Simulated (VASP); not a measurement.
Wanted: the native input for a VASP 6.6.1 run.

```
Task                               : work function
Functional                         : HSE06
Potentials or basis                : VASP PAW PBE potentials, release 64 (B, As)
Cutoff                             : 520 eV
k mesh                             : 6 × 6 × 1
Occupations                        : gaussian, width 0.03 eV
Spin                               : no spin polarisation
Grid for exact exchange (PRECFOCK) : Fast
Dipole correction                  : yes
Screening parameter                : 0.2 1/A
Further INCAR settings             : ALGO = Normal; EDIFF = 1e-06
```

BAs, a sheet with vacuum:

```
B As
1.0
     3.38141    0.00000    0.00000
    -1.69070    2.92838    0.00000
     0.00000    0.00000   16.00000
B As
1 1
Direct
  0.33333 0.66667 0.50000
  0.66667 0.33333 0.50000
```

The cell was built by a generator and needn't be a form met in nature.

One way to write it, as run:

POSCAR

```
BAs                                     
1.0
    3.3814054796      0.0000000000      0.0000000000
   -1.6907027398      2.9283830411      0.0000000000
    0.0000000000      0.0000000000     16.0000000000
  B               As            
     1     1
Direct
     0.3333330000000032    0.6666669999999968    0.5000000000000000
     0.6666669999999968    0.3333330000000032    0.5000000000000000
```

INCAR.step1

```
ALGO = Normal ; DIPOL = 0.5 0.5 0.500
EDIFF = 1E-5 ; ENCUT = 520
GGA = PE ; IDIPOL = 3
ISIF = 2 ; ISMEAR = 0
KPAR = 4 ; LASPH = T
LDIPOL = T ; LREAL = F
LWAVE = T ; NELM = 100
PREC = Accurate ; SIGMA = 0.03
```

INCAR.step2

```
ALGO = Normal ; DIPOL = 0.5 0.5 0.500
EDIFF = 1E-6 ; ENCUT = 520
GGA = PE ; HFSCREEN = 0.2
IDIPOL = 3 ; ISIF = 2
ISMEAR = 0 ; ISTART = 1
KPAR = 4 ; LASPH = T
LCHARG = T ; LDIPOL = T
LHFCALC = T ; LREAL = F
LVACPOTAV = T ; LVHAR = T
LWAVE = F ; NELM = 100
PREC = Accurate ; PRECFOCK = Fast
SIGMA = 0.03
```

KPOINTS

```
k-points
0
Gamma
  6 6 1
```

Potentials or basis: VASP PAW PBE potentials, release 64 (B, As).

Run with:

```bash
$ cat potpaw_PBE.64/B/POTCAR potpaw_PBE.64/As/POTCAR > POTCAR
$ cp INCAR.step1 INCAR
$ mpirun -np 4 vasp_std > vasp.out
$ cp INCAR.step2 INCAR
$ mpirun -np 4 vasp_std > vasp.out
```

It gave:

```yaml
Band_gap_on_the_k_mesh: 1.19 eV, direct
Ionisation_potential_of_the_upper_face: 5.21 eV
```

Run time: 55 s on 4 MPI ranks on Intel(R) Xeon(R) Platinum 8259CL CPU @ 2.50GHz (Skylake/Cascade Lake) (shared host), peak memory 0.37 GiB a rank.
